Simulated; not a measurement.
Theory: DFT PBE, scalar-relativistic, plane waves, PAW. All cells share a 420 eV cutoff and Γ-centred k meshes spaced at most about 0.3 Å⁻¹ (about 0.25 or finer for metals, 2π included). Collinear spin in cells that started with moments and kept them past the coarse steps, no spin elsewhere.

Each of these unrelaxed guesses is relaxed in cell and atoms within its symmetry. A guess keeps its type if space group and coordination stay and the shape of the cell changes little (axis ratios within about 15 %, angles within 6°); the volume may change.

1. Cu3Ni2 (collinear spin from parallel moments)

```cif
data_structure
_symmetry_space_group_name_H-M 'P6_3/mmc'
_symmetry_Int_Tables_number 194
_cell_length_a 2.5748
_cell_length_b 2.5748
_cell_length_c 20.3515
_cell_angle_alpha 90.000
_cell_angle_beta 90.000
_cell_angle_gamma 120.000
_cell_volume 116.85
loop_
_atom_site_label
_atom_site_type_symbol
_atom_site_symmetry_multiplicity
_atom_site_Wyckoff_symbol
_atom_site_fract_x
_atom_site_fract_y
_atom_site_fract_z
_atom_site_occupancy
Cu1 Cu 4 f 0.33333 0.66667 0.95000 1
Cu2 Cu 2 d 0.33333 0.66667 0.75000 1
Ni1 Ni 4 f 0.33333 0.66667 0.15000 1
```

2. Be3ZnSe4

```cif
data_structure
_symmetry_space_group_name_H-M 'P-4m2'
_symmetry_Int_Tables_number 115
_cell_length_a 3.7522
_cell_length_b 3.7522
_cell_length_c 10.6128
_cell_angle_alpha 90.000
_cell_angle_beta 90.000
_cell_angle_gamma 90.000
_cell_volume 149.42
loop_
_atom_site_label
_atom_site_type_symbol
_atom_site_symmetry_multiplicity
_atom_site_Wyckoff_symbol
_atom_site_fract_x
_atom_site_fract_y
_atom_site_fract_z
_atom_site_occupancy
Be1 Be 2 e 0.00000 0.00000 0.75000 1
Be2 Be 1 b 0.50000 0.50000 0.00000 1
Zn1 Zn 1 c 0.50000 0.50000 0.50000 1
Se1 Se 2 g 0.50000 0.00000 0.12500 1
Se2 Se 2 g 0.00000 0.50000 0.37500 1
```

3. GaCoC4N4 (collinear spin from parallel moments)

```cif
data_structure
_symmetry_space_group_name_H-M 'P-43m'
_symmetry_Int_Tables_number 215
_cell_length_a 5.8566
_cell_length_b 5.8566
_cell_length_c 5.8566
_cell_angle_alpha 90.000
_cell_angle_beta 90.000
_cell_angle_gamma 90.000
_cell_volume 200.88
loop_
_atom_site_label
_atom_site_type_symbol
_atom_site_symmetry_multiplicity
_atom_site_Wyckoff_symbol
_atom_site_fract_x
_atom_site_fract_y
_atom_site_fract_z
_atom_site_occupancy
Ga1 Ga 1 b 0.50000 0.50000 0.50000 1
Co1 Co 1 a 0.00000 0.00000 0.00000 1
C1 C 4 e 0.18898 0.18898 0.18898 1
N1 N 4 e 0.30432 0.30432 0.30432 1
```

4. GaAsSe3

```cif
data_structure
_symmetry_space_group_name_H-M 'P4mm'
_symmetry_Int_Tables_number 99
_cell_length_a 4.9926
_cell_length_b 4.9926
_cell_length_c 5.1099
_cell_angle_alpha 90.000
_cell_angle_beta 90.000
_cell_angle_gamma 90.000
_cell_volume 127.37
loop_
_atom_site_label
_atom_site_type_symbol
_atom_site_symmetry_multiplicity
_atom_site_Wyckoff_symbol
_atom_site_fract_x
_atom_site_fract_y
_atom_site_fract_z
_atom_site_occupancy
Ga1 Ga 1 b 0.50000 0.50000 0.55898 1
As1 As 1 a 0.00000 0.00000 0.00460 1
Se1 Se 1 a 0.00000 0.00000 0.47900 1
Se2 Se 2 c 0.50000 0.00000 0.95071 1
```

Problem. Which guesses survive the relaxation?

Solution. Guesses 1, 2 and 3 keep their type.

```json
{"guess": "1", "kept": "yes", "start group": "P6_3/mmc", "end group": "P6_3/mmc", "V start (Å³/atom)": "11.7", "V end": "11.5", "b/a and c/a, end over start": "1.00, 1.05", "nearest neighbours start": "Cu 12, Ni 12", "nearest neighbours end": "Cu 12, Ni 12"}
{"guess": "2", "kept": "yes", "start group": "P-4m2", "end group": "P-4m2", "V start (Å³/atom)": "18.7", "V end": "18.8", "b/a and c/a, end over start": "1.00, 1.01", "nearest neighbours start": "Be 4, Se 4, Zn 4", "nearest neighbours end": "Be 4, Se 4, Zn 4"}
{"guess": "3", "kept": "yes", "start group": "P-43m", "end group": "P-43m", "V start (Å³/atom)": "20.1", "V end": "18.5", "b/a and c/a, end over start": "1.00, 1.00", "nearest neighbours start": "C 1, Co 4, Ga 4, N 1", "nearest neighbours end": "C 1, Co 4, Ga 4, N 1"}
{"guess": "4", "kept": "no", "start group": "P4mm", "end group": "P4mm", "V start (Å³/atom)": "25.5", "V end": "33.1", "b/a and c/a, end over start": "1.00, 1.21", "nearest neighbours start": "As 6, Ga 8, Se 2", "nearest neighbours end": "As 1, Ga 4, Se 1/4"}
```

Neighbours count within 15 % of an atom's shortest distance; end groups are read at 0.02 Å (0.05 Å in metals).

No dispersion correction is applied, so the spacing and binding between layers, chains or molecules are poorly described (GaAsSe3 P4mm). The magnetic state reached may not be the lowest. Cells relaxed within their symmetry can be saddle points.

In counts of neighbours, a slash parts the counts of unlike sites.

Cost: 4 of the runs behind this (PBE cell relaxation; inputs of 5 to 10 atoms) took 69 s to 24 min of wall time each, on one thread of various AMD EPYC and Arm Neoverse processors. Launch command: `dft run input.yaml --threads 1 --pin off --max-ram 2560MiB --backend cpu --events-out ev --progress --plain --runs-dir out`. The hosts were shared, so the times are rough. The program was a development build.
